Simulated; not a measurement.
System: CoF2, 6 atoms in the cell.

```xyz
6
Lattice="4.6950 0.0000 0.0000 0.0000 4.6950 0.0000 0.0000 0.0000 3.1800" Properties=species:S:1:pos:R:3 pbc="T T T"
Co    0.0000    0.0000    0.0000
Co    2.3475    2.3475    1.5900
F     1.4226    1.4226    0.0000
F     3.2724    3.2724    0.0000
F     3.7701    0.9249    1.5900
F     0.9249    3.7701    1.5900
```

All numbers below come from an electronic-structure code, PBE, plane waves, PAW datasets (generated soft set 1).

Cutoff 420 eV; k-mesh 4×4×6 Γ-centred; Fermi–Dirac smearing of 0.05 eV; starting moments Co1 3, Co2 -3 μB.

As given, the pressure is 3.10 GPa.

| atom | Fx (eV/Å) | Fy (eV/Å) | Fz (eV/Å) | moment (μB) |
| --- | --- | --- | --- | --- |
| Co1 | 0.000 | 0.000 | 0.000 | 2.50 |
| Co2 | 0.000 | 0.000 | 0.000 | -2.50 |
| F3 | -0.015 | -0.015 | 0.000 | -0.03 |
| F4 | 0.015 | 0.015 | 0.000 | -0.03 |
| F5 | -0.015 | 0.015 | 0.000 | 0.03 |
| F6 | 0.015 | -0.015 | 0.000 | 0.03 |
Site moments are counted near each atom and needn't add up to the net moment.

(1) The cell is scaled to 98 % of its volume at fixed fractional coordinates. What happens?

Results:

(1) The pressure rises by 2.51 GPa to 5.61 GPa, a clamped-ion bulk modulus of about 124 GPa at this volume, and the free energy changes by +6.4 meV/atom.

```json
{"atom": "Co1", "Fx (eV/Å)": "0.000", "Fy (eV/Å)": "0.000", "Fz (eV/Å)": "0.000", "moment (μB)": "2.49"}
{"atom": "Co2", "Fx (eV/Å)": "0.000", "Fy (eV/Å)": "0.000", "Fz (eV/Å)": "0.000", "moment (μB)": "-2.49"}
{"atom": "F3", "Fx (eV/Å)": "-0.033", "Fy (eV/Å)": "-0.033", "Fz (eV/Å)": "0.000", "moment (μB)": "-0.03"}
{"atom": "F4", "Fx (eV/Å)": "0.033", "Fy (eV/Å)": "0.033", "Fz (eV/Å)": "0.000", "moment (μB)": "-0.03"}
{"atom": "F5", "Fx (eV/Å)": "-0.033", "Fy (eV/Å)": "0.033", "Fz (eV/Å)": "0.000", "moment (μB)": "0.03"}
{"atom": "F6", "Fx (eV/Å)": "0.033", "Fy (eV/Å)": "-0.033", "Fz (eV/Å)": "0.000", "moment (μB)": "0.03"}
```
Site moments are counted near each atom and needn't add up to the net moment.

The stress includes the program's correction for the finite plane-wave basis.

The k-mesh is coarse, so these values belong to this mesh and can lie far from the converged ones. One magnetic order was tried; another may lie lower.
